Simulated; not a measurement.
An input:

```yaml
crystal:
  lattice:
    - [0.0, 2.2319517071, 2.2319517071]
    - [2.2319517071, 0.0, 2.2319517071]
    - [2.2319517071, 2.2319517071, 0.0]
  atoms:
    - { symbol: Zr, position: [0.0, 0.0, 0.0] }
hamiltonian:
  xc: pbesol
  pseudopotentials:
    kind: paw
    paw:
      Zr: "pseudopotentials/Zr.paw"
basis:
  ecutwfc: 420
  fft_grid_basis: typed
kpoints:
  mp_grid: { grid: [20, 20, 20], shift: [0, 0, 0] }
magnetization:
  spin_polarized: false
scf:
  occupations: { method: fermi_dirac, width: 0.1 }
```

and its output:

```
Warning: the record states the generating functional pbe (its physics header spells it `PBE`), which answers neither for hamiltonian.xc's functional nor for the pbesol family's — results may be inconsistent (PPs are generated against a specific XC)
Engine: dft, aarch64-unknown-linux-gnu
Pseudopotentials: kind: paw
Pseudopotential: Zr, paw, valence charge 12, recommended cutoff 420 eV (normal) 
Functional definition: PBEsol
  exchange = pbesol_x
  correlation = pbesol_c
Crystal: 1 atoms, lattice volume = 22.237 Å³
Basis set: ecut = 420 eV, 411 PW (Γ)
Bands: 10, of which v1, the nominal top of the filled ones, is band 6 counted from 1 (5 counted from 0)
Symmetry: 48 space group operations
Space group: Fm-3m (ITA 225), of the structure as read, at distance tolerance 2.8e-5 Å
k-points: 256 of 8000
Non-local potential: Zr, projectors of the file, l = 0: 3, l = 1: 2, l = 2: 2, l = 3: 2
PAW form: soft (Blöchl's): semilocal exchange-correlation on the pseudo side does not see the compensation charge
PAW frozen core: Zr, regenerated for the run's functional, and the local potential with it (the file was generated under x = pbe(κ = 0.804, μ = 0.2195149727645171), c = pbe(β = 0.06672455060314922))
PAW one-centre angular grid: Zr, 590 points (default); XC on 64 Gauss nodes
Initial density: superposition of atomic densities (neutral atoms: chi_scale 0, normalization atom), corrected by the library's trained network
Initial wavefunctions: pseudopotential atomic-orbital guess
Functional: x = pbesol(κ = 0.804, μ = 0.12345679012345678), c = pbesol(β = 0.046)
SCF iter   1: F=—  HF=-4128.627754 eV  |F-HF|=—  |Δ(HF+E_count)|=         —  Δρ=3.38e-3  dr2=1.36e-3  ethr=1.77e-3  ⟨swp⟩=5.0  Hψ=14330  notcnv=0
SCF iter   2: F=—  HF=-4128.627412 eV  |F-HF|=—  |Δ(HF+E_count)|=   3.42e-4  Δρ=2.01e-3  dr2=5.17e-4  ethr=1.13e-5  ⟨swp⟩=1.7  Hψ=4955  notcnv=0
SCF iter   3: F=—  HF=-4128.627389 eV  |F-HF|=—  |Δ(HF+E_count)|=   2.30e-5  Δρ=2.67e-4  dr2=8.10e-6  ethr=4.30e-6  ⟨swp⟩=1.9  Hψ=2818  notcnv=0
SCF iter   4: F=—  HF=-4128.627387 eV  |F-HF|=—  |Δ(HF+E_count)|=   1.90e-6  Δρ=8.83e-5  dr2=5.47e-7  ethr=6.75e-8  ⟨swp⟩=2.3  Hψ=3955  notcnv=0
iter 5 did not close the SCF: its close was put off for the readings that it lacked (scf_convergence_deferred on its scf_iter line)
SCF iter   5: F=-4128.627387 eV  HF=-4128.627387 eV  |F-HF|=1.83e-8  |Δ(HF+E_count)|=   2.05e-8  Δρ=1.35e-5  dr2=3.06e-8  ethr=4.56e-9  ⟨swp⟩=2.0  Hψ=4099  notcnv=0
SCF iter   6: F=-4128.627387 eV  HF=-4128.627387 eV  |F-HF|=4.27e-10  |Δ(HF+E_count)|=   1.15e-8  Δρ=3.52e-6  dr2=9.85e-10  ethr=2.55e-10  ⟨swp⟩=1.0  Hψ=7781  notcnv=0
SCF 1 converged in 6 iterations: F = -4128.627387 eV  dr2 = 9.85e-10
SCF converged after 6 iterations
Free energy (F): -4128.627387 eV
Harris-Foulkes:  -4128.627387 eV  (|F-HF|=4.27e-10)
Internal energy: -4128.580435 eV  (E = F + TS)
E sigma→0 (E₀):  -4128.603911 eV
Entropy (-TS):   -0.046952 eV (-46.952 meV/atom)
Fermi energy:    14.518844 eV
--- Per-component energies (eV) ---
  E_band       = -87.957548
  E_kinetic    = 333.807243
  E_local      = -606.726719  (includes V_loc(G=0)·N_el)
  E_nonlocal   = 82.494465
  E_hartree    = 187.455101
  E_xc         = -160.554881
  E_vxc        = -190.483007  (∫ρ·V_xc dr)
  E_paw        = -2900.353374  (= ΣΔE_a)
  E_vpaw       = -81.959510  (= ΣTr[D̂ρ^β])
  E_aug_tail   = 0.000024  (compensation charges beyond the density's cutoff)
  E_ewald      = -1064.868015
  E_core_change = 0.165720  (= ΣΔE_core)
  E_smearing   = -0.046952  (= −TS)
  E_closure    = 0.000000  (closes the sum)
  Σ components = -4128.627387   (vs F -4128.627387, Δ=0.00e0)
```

Timing: the run behind this needed 1.3 s (wall time) on 2 threads (processor not recorded). The program was a development build.
